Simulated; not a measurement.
Put Lu₂ReP in P-6m2 (No. 187): Lu on 1b and 1c; Re on 1a; P on 1e.

These are results of DFT PBE, scalar-relativistic, plane waves, PAW, not measurements. Cutoff 420 eV, Γ-centred mesh, Gaussian smearing, no spin polarisation.

Formation energies are uncorrected and refer to the elements' standard structures at the same level. The references include black phosphorus.

Problem. Give the relaxed lattice parameters and positions.

Solution.

Space group P-6m2 (No. 187). a = 4.703 Å, b = 4.703 Å, c = 5.405 Å, α = 90.00°, β = 90.00°, γ = 120.00°
| atom | site | symmetry | x | y | z |
| --- | --- | --- | --- | --- | --- |
| Lu | 1b | -6m2 | 0.0000 | 0.0000 | 0.5000 |
| Lu | 1c | -6m2 | 0.3333 | 0.6667 | 0.0000 |
| Re | 1a | -6m2 | 0.0000 | 0.0000 | 0.0000 |
| P | 1e | -6m2 | 0.6667 | 0.3333 | 0.0000 |

Lu on its first site has 2 Re at 2.70 Å, 6 P at 3.83 Å and 6 Lu at 3.83 Å; Lu on its second site has 3 P at 2.72 Å, 3 Re at 2.72 Å and 6 Lu at 3.83 Å; Re is surrounded by 5 Lu at 2.70–2.72 Å and 3 P at 2.72 Å; around P lie 3 Re at 2.72 Å and 3 Lu at 2.72 Å. Another local minimum with the same sites may exist.

Problem. And its energy and gap?

Solution. The energy over the elements is +0.30 eV/atom and the gap on the 12×12×10 mesh of the 4-atom cell is 0 eV (a metal). It can't be a ground state, since the elements alone are lower.

The last run used Gaussian smearing of 0.10 eV. Spin–orbit coupling, which can matter for Re, is left out. The reference form of P is held partly by dispersion forces, which this level lacks. Symmetry constrained the relaxation, so the result can be a saddle point. Another cell of Lu2ReP relaxed alike, in P4/mmm, lies 0.72 eV/atom lower, so this cell isn't the stable form at this level.

Wall time of the runs with 4 atoms in the input, where recorded: PBE single point (2 runs), 8.6 to 47 s each; PBE cell relaxation (4 runs), 2.1 to 3.3 min each. They ran on one thread of Arm Neoverse V2. Launch command: `dft run input.yaml --threads 1 --pin off --max-ram 2560MiB --backend cpu --events-out ev --progress --plain --runs-dir out`. This isn't a like-for-like benchmark. The hosts were shared, and the program was a development build.
